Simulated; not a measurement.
The calculation used an electronic-structure code, DFT PBE, scalar-relativistic, plane waves, PAW. Settings: cutoff 420 eV, Γ-centred meshes spaced at most about 0.3 Å⁻¹ (2π included), Gaussian smearing. No spin polarisation in the final relaxations.

Temperature and zero-point effects are left out.

Two forms of Ga2O3 were relaxed alike.

A.

```cif
data_structure
_symmetry_space_group_name_H-M 'Amm2'
_symmetry_Int_Tables_number 38
_cell_length_a 3.0933
_cell_length_b 3.9701
_cell_length_c 9.6041
_cell_angle_alpha 90.000
_cell_angle_beta 90.000
_cell_angle_gamma 90.000
_cell_volume 117.94
loop_
_atom_site_label
_atom_site_type_symbol
_atom_site_symmetry_multiplicity
_atom_site_Wyckoff_symbol
_atom_site_fract_x
_atom_site_fract_y
_atom_site_fract_z
_atom_site_occupancy
Ga1 Ga 2 a 0.00000 0.00000 0.10099 1
Ga2 Ga 2 b 0.50000 0.50000 0.28175 1
O1 O 2 a 0.00000 0.50000 0.16124 1
O2 O 2 b 0.50000 0.50000 0.47388 1
O3 O 2 b 0.50000 0.00000 0.24223 1
```

B.

```cif
data_structure
_symmetry_space_group_name_H-M 'Imm2'
_symmetry_Int_Tables_number 44
_cell_length_a 3.1633
_cell_length_b 10.0005
_cell_length_c 4.7478
_cell_angle_alpha 90.000
_cell_angle_beta 90.000
_cell_angle_gamma 90.000
_cell_volume 150.20
loop_
_atom_site_label
_atom_site_type_symbol
_atom_site_symmetry_multiplicity
_atom_site_Wyckoff_symbol
_atom_site_fract_x
_atom_site_fract_y
_atom_site_fract_z
_atom_site_occupancy
Ga1 Ga 4 d 0.50000 0.16395 0.50180 1
O1 O 4 d 0.00000 0.21096 0.69639 1
O2 O 2 b 0.50000 0.00000 0.35361 1
```

Question: Which would you expect to be lower, and how large is the difference?

Answer: A is lower, by 12 meV/atom. A has space group Amm2 (No. 38), 11.8 Å³/atom and a gap of 2.10 eV on its mesh; B has space group Imm2 (No. 44), 15.0 Å³/atom and a gap of 1.62 eV. Counting O atoms around Ga (those within 1.25 times the shortest such distance or 1.15 times the sum of covalent radii; a slash parts the counts of unlike sites), A has Ga 5/6 and B has Ga 4. The denser one is the lower, and pressure would at first widen the difference. Both come from invented guesses. The part of the Crystallography Open Database at hand lists Ga2O3 in space groups No. 12, 60, 167; no cell shown has one of them.

Kohn–Sham gaps at this level usually fall short of measured ones. With atoms moved at random, Amm2 came back. Other cells relaxed within their symmetry can be saddle points.

The denser form A is favoured by only 12 meV/atom, despite a large difference in volume and coordination. Ga³⁺ has a filled d shell and so no ligand-field preference, and its size suits both tetrahedral and octahedral oxygen surroundings. The fourfold sites in B have fewer but shorter, stronger bonds, which probably offset much of the electrostatic gain from the closer packing in A. PBE tends to underbind dense oxides relative to open ones, so the preference for A is unlikely to be an artefact of the functional.

The smaller gap of B probably reflects its twofold-coordinated bridging oxygen, whose weakly stabilised 2p lone pairs can raise the valence-band edge; the conduction-band edge in gallium oxides is mainly Ga 4s in character. Projected states would be needed to confirm this.

The ordering ranks these two structures only and doesn't identify the ground state. At ambient pressure that is the monoclinic β phase, which combines tetrahedral and octahedral gallium, and neither form has been compared with it here.

Time and hardware: of two of the runs behind this (PBE cell relaxation; inputs of 5 atoms), the shorter needed 35 s of wall time and the longer 3.1 min, on one thread of Intel Xeon 6975P-C (Granite Rapids) or Intel Xeon Platinum 8488C (Sapphire Rapids). Launch command: `dft run input.yaml --threads 1 --pin off --max-ram 2560MiB --backend cpu --events-out ev --progress --plain --runs-dir out`. The hosts were shared with other jobs. The program was a development build.
